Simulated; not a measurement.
# CdTe: a single-point run

The task is a single-point run on CdTe. The structure is shown as the input types it. The cell is built on a prototype (NiAs type) and needn't be the phase found in nature.

Method: density functional or hybrid calculation with the settings of its input, plane waves (as first typed).

2 further runs of the same task are left out: 1 for a known fault of the program, 1 that didn't finish.

## 1. Starting point

The structure is hexagonal, space group P6_3/mmc (No. 194). The conventional cell has a = 4.315 Å, b = 4.315 Å, c = 7.071 Å, α = 90.00°, β = 90.00°, γ = 120.00°. Cd (site symmetry -3m) is surrounded by 6 Te at 3.05 Å. Te (site symmetry -6m2) has 6 Cd at 3.05 Å as nearest neighbours.

As a file:

```xyz
4
Lattice="4.3150 0.0000 0.0000 -2.1575 3.7369 0.0000 0.0000 0.0000 7.0705" Properties=species:S:1:pos:R:3 pbc="T T T"
Cd    0.0000    0.0000    0.0000
Cd    0.0000    0.0000    3.5353
Te    0.0000    2.4913    1.7676
Te    2.1575    1.2456    5.3029
```

## 2. The calculation

Input file input.yaml:

```yaml
crystal:
  lattice:
    - [4.3149846324, 0.0, 0.0]
    - [-2.1574923162, 3.7368863086, 0.0]
    - [0.0, 0.0, 7.0705358683]
  atoms:
    - { symbol: Cd, position: [0.0, 0.0, 0.0] }
    - { symbol: Cd, position: [0.0, 0.0, 0.5] }
    - { symbol: Te, position: [0.3333333333, 0.6666666667, 0.25] }
    - { symbol: Te, position: [0.6666666667, 0.3333333333, 0.75] }
kpoints:
  mp_grid: { grid: [6, 6, 4] }
hamiltonian:
  xc: pbe
scf:
  occupations: { method: fermi_dirac, width: 0.02 }
  n_extra_bands: 5
  mixing: { beta: 0.005 }
  max_iter: 59
output:
  forces: true
  stress: true
  eigenvalues: true
```

Command:

```bash
dft run input.yaml --threads 4 --pin off --max-ram 3686MiB --backend cpu --events-out ev --progress --plain --runs-dir out
```

Q: Will this input give a usable result? If not, why, and what should change?

The program finished normally. Convergence says nothing about whether the input makes sense.

In the input, scf.mixing.beta is 0.005. What could go wrong: mixing too weak. Here it converged all the same; such a setting changes the road, not the converged state.

The test: delete scf.mixing.beta (the default then holds).

Of two timed runs behind this (inputs of 4 atoms), the shorter took 1.5 s of wall time and the longer 1.8 s, on 4 threads of Intel Xeon Platinum 8259CL (Skylake/Cascade Lake). For example: PBE single point, 1.5 s. The hosts were shared with other jobs. The program was a development build.
